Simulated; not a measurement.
## Notes on BAu

```yaml
crystal:
  lattice:
    - [2.89209, -0.00172, -0.00151]
    - [-0.00172, 2.89300, 0.00003]
    - [-0.00151, 0.00003, 2.89564]
  atoms:
    - { symbol: Au, position: [0.03310, 0.02580, 0.02555] }
    - { symbol: B, position: [0.48949, 0.46808, 0.45450] }
```

The numbers come from plane-wave PAW DFT: r2SCAN, no spin polarisation, 500 eV, 6×6×6 (shifted by 0.5, 0, 0 steps) k points, fermi-dirac occupations (width 0.0637 eV). Nothing was relaxed.

**Question.** Where is the largest force?

**Answer.** The largest is on Au1 (and as large on other atoms): 0.15 eV/Å, components (-0.11, -0.09, -0.05). It makes 165° with the line to a nearest neighbour, B2 at 2.22 Å, pointing away from it.

**Question.** What is the formation energy?

**Answer.** 1.42 eV an atom against the elements' usual phases (free molecules for gases, crystals otherwise, with no correction for O₂ or N₂), so at this geometry it isn't bound against them. Relaxing would lower it.

**Question.** Is there a gap?

**Answer.** It is a metal, with about 0.51 states/eV a cell as the mean within 0.25 eV of the Fermi level, mostly B p (46 %), B s (30 %) and Au d (16 %).

**Question.** Is the cell too large or too small?

**Answer.** The pressure is 8.7 GPa (compression positive), so with the atoms held at these fractions the cell would first expand. The principal stresses 5.4, 7.1, 13.6 GPa differ, so its shape would change too.

**Question.** How is the charge shared?

**Answer.** Bader charges in e: B +0.14, Au -0.14. In the mean B gives up most and Au takes most.

Origin: a known structure type with other elements, at an estimated volume, so it need not be a known compound. Caveats: the k mesh is coarse if the cell is a metal.

Timing: the run behind this (2 atoms in its input) took 26 s (wall time) on one thread (processor not recorded). The program was a development build.
